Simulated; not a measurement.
Relaxing TaGa3

These are results of an electronic-structure code, DFT r2SCAN, scalar-relativistic, plane waves, PAW, not measurements. Cutoff 500 eV, Γ-centred k mesh, Gaussian smearing, no spin polarisation in the final step.

TaGa3 was placed on the BiF3 (D0_3) structure type (Fm-3m, No. 225), with Ta in place of Bi, Ga in place of F, at a guessed volume.

```yaml
crystal:
  lattice:
    - [0.00000, 3.21700, 3.21700]
    - [3.21700, 0.00000, 3.21700]
    - [3.21700, 3.21700, 0.00000]
  atoms:
    - { symbol: Ta, position: [0.00000, 0.00000, 0.00000] }
    - { symbol: Ga, position: [0.50000, 0.50000, 0.50000] }
    - { symbol: Ga, position: [0.25000, 0.25000, 0.25000] }
    - { symbol: Ga, position: [0.75000, 0.75000, 0.75000] }
```

Cell and atoms relax at zero pressure; the relaxation can't lower the symmetry of the start.

Energies over the elements count from the elements' standard structures at the same level, with no empirical corrections.

Problem. Describe the relaxed structure.

Solution. It keeps Fm-3m (No. 225). The result has the BiF3 (D0_3) structure. Conventional cell: a = 6.460 Å. Around Ta lie 8 Ga at 2.80 Å and 6 Ga at 3.23 Å; Ga on Wyckoff site b (1 atom of the primitive cell) is coordinated by 8 Ga at 2.80 Å and 6 Ta at 3.23 Å; Ga on Wyckoff site c (2 atoms of the primitive cell) is coordinated by 4 Ga at 2.80 Å, 4 Ta at 2.80 Å and 6 Ga at 3.23 Å.

```xyz
4
Lattice="0.0000 3.2300 3.2300 3.2300 0.0000 3.2300 3.2300 3.2300 0.0000" Properties=species:S:1:pos:R:3 pbc="T T T"
Ta    0.0000    0.0000    0.0000
Ga    3.2300    3.2300    3.2300
Ga    1.6150    1.6150    1.6150
Ga    4.8450    4.8450    4.8450
```

Problem. What are its volume, energy, density and gap?

Solution. The volume per atom is 16.85 Å³ and the density is 9.61 g/cm³. The energy over the elements is 0.48 eV/atom and the gap on the 12×12×12 mesh is 0 eV (a metal).

The final run used a 12×12×12 mesh on its 4-atom cell and 0.10 eV smearing. The k mesh leaves about 4 meV/atom of noise in metals. Spin–orbit coupling is left out. A structure relaxed within its symmetry needn't be a true minimum.

Run times: 4 timed runs behind this took 7.4 to 92 s of wall time each, on one thread of Arm Neoverse V2 (where recorded). Of these: r2SCAN single point, 7.4 s; r2SCAN cell relaxation, 92 s. Launch command of the longest: `dft run input.yaml --threads 1 --pin off --max-ram 2560MiB --backend cpu --events-out ev --progress --plain --runs-dir out`. Each time covers all that its run computed. Some hosts were shared with other jobs. The program was a development build.
